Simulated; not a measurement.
Theory: DFT PBE, scalar-relativistic, plane waves, PAW. All cells share a 420 eV cutoff and Γ-centred k meshes spaced at most about 0.3 Å⁻¹ (about 0.25 or finer for metals, 2π included). No spin polarisation.

All energies are static (0 K, no zero-point motion).

Compare these two cells of LiTa3O4, each relaxed at this level.

A.

```xyz
8
Lattice="2.9802 0.0000 0.0000 -1.4901 2.5810 0.0000 0.0000 0.0000 12.7202" Properties=species:S:1:pos:R:3 pbc="T T T"
Li    0.0000    0.0000    9.5778
Ta    0.0000    0.0000    3.4725
Ta    0.0000    1.7206    0.0755
Ta    0.0000    1.7206    6.8916
O     0.0000    0.0000   11.5065
O     0.0000    0.0000    5.4776
O     0.0000    1.7206    8.7193
O     0.0000    1.7206    2.1071
```

B.

```xyz
8
Lattice="2.8752 0.0000 0.0000 -0.0824 2.9223 0.0000 -0.3992 -0.4827 10.8522" Properties=species:S:1:pos:R:3 pbc="T T T"
Li    1.8618    2.4516    9.3302
Ta    1.6655   -0.0151    4.1680
Ta    0.7128    0.9960    6.4884
Ta    0.1737    1.4574    0.9366
O     2.1139    2.4610    7.4182
O     1.6522   -0.0047    1.5576
O     1.2051    0.9711   10.2964
O     0.1891    1.4412    3.2134
```

Question: Which is lower in energy, and by how much?

Answer: B is lower, by 8 meV/atom. A has space group P3m1 (No. 156), 12.2 Å³/atom and no gap on its mesh; B has space group P1 (No. 1), 11.4 Å³/atom and no gap. Counting O atoms around Li and Ta (those within 1.25 times the shortest such distance or 1.15 times the sum of covalent radii; a plus sign parts nearer from farther groups; a slash parts the counts of unlike sites), A has Li 4, Ta 1+3/4 and B has Li 3, Ta 4/4+1/7. The denser one is the lower, and pressure would at first widen the difference. In A, Li is surrounded by 4 O at 1.92–1.93 Å, 6 Li at 2.98 Å and 3 Ta at 3.19 Å; Ta on its first site has 1 O at 2.01 Å, 3 O at 2.20 Å and 6 Ta at 2.98 Å; O on its first site has 1 Li at 1.93 Å and 3 Ta at 2.15 Å; 5 more sites not described. In B, Li has 3 O at 1.89–1.93 Å, 2 O at 2.75–2.84 Å, 4 Li at 2.88–2.92 Å and 2 Ta at 2.94–2.97 Å; around Ta on its first site lie 4 O at 2.23–2.29 Å, 1 O at 2.61 Å, 1 Ta at 2.70 Å and 4 Ta at 2.88–2.92 Å; O on its first site has 1 Li at 1.93 Å and 4 Ta at 2.22–2.28 Å; 5 more sites not described. Origin: A, invented; B, invented, then shaken at random and relaxed again.

For metals, differences of a few meV/atom aren't resolved. Spin–orbit coupling, which can matter for Ta, is left out. Cells relaxed within their symmetry can be saddle points.
